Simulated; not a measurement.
An input (plane waves, PAW) for NiAs-type ThS that has something wrong with it:

```yaml
crystal:
  lattice:
    - [3.629372215277, 2.886758524058e-11, 0.0]
    - [-1.814686107664, 3.143128538205, 0.0]
    - [0.0, 0.0, 7.8918178179]
  atoms:
    - { symbol: th, position: [0.0, 0.0, 0.0] }
    - { symbol: Th, position: [0.0, 0.0, 0.5] }
    - { symbol: S, position: [0.3333333333333, 0.6666666666667, 0.25] }
    - { symbol: S, position: [0.6666666666667, 0.3333333333333, 0.75] }
basis:
  ecutwfc: 420
  ecutrho_ratio: 4
kpoints:
  mp_grid: { grid: [10, 10, 4] }
hamiltonian:
  xc: lda
scf:
  occupations: { method: gaussian, width: 0.05 }
  max_iter: 60
output:
  forces: true
  stress: true
```

Launched as:
```sh
dft run input.yaml --threads 4 --pin off --max-ram 4096MiB --backend cpu --events-out ev --progress --plain --runs-dir out
```

What is wrong with it?

An unknown element. Against the sound input: crystal.atoms[0].symbol: "Th" → "th" (the cap on iterations is only a precaution).

What the program printed:

```
Error: YAML parse error: error: line 7 column 17: `th` is not an element symbol (H … Og, case-exact)
```

The input was refused before any iteration. Cost: 0.03 s on 4 threads of Arm Neoverse N1, with other jobs on the host, peak memory 0.02 GiB. The run before the change (LDA, 420 eV, 10×10×4 mesh) gave:

| run | P (GPa) | gap on the mesh (eV) | cell moment (μB) | largest force component (eV/Å) |
| --- | --- | --- | --- | --- |
| sound | 0.0 | metal | – | 0.000 |

The start was a prototype's sites filled with these elements. The Crystallography Open Database lists the compound in space group Fm-3m (rock salt), so this is a trial structure.
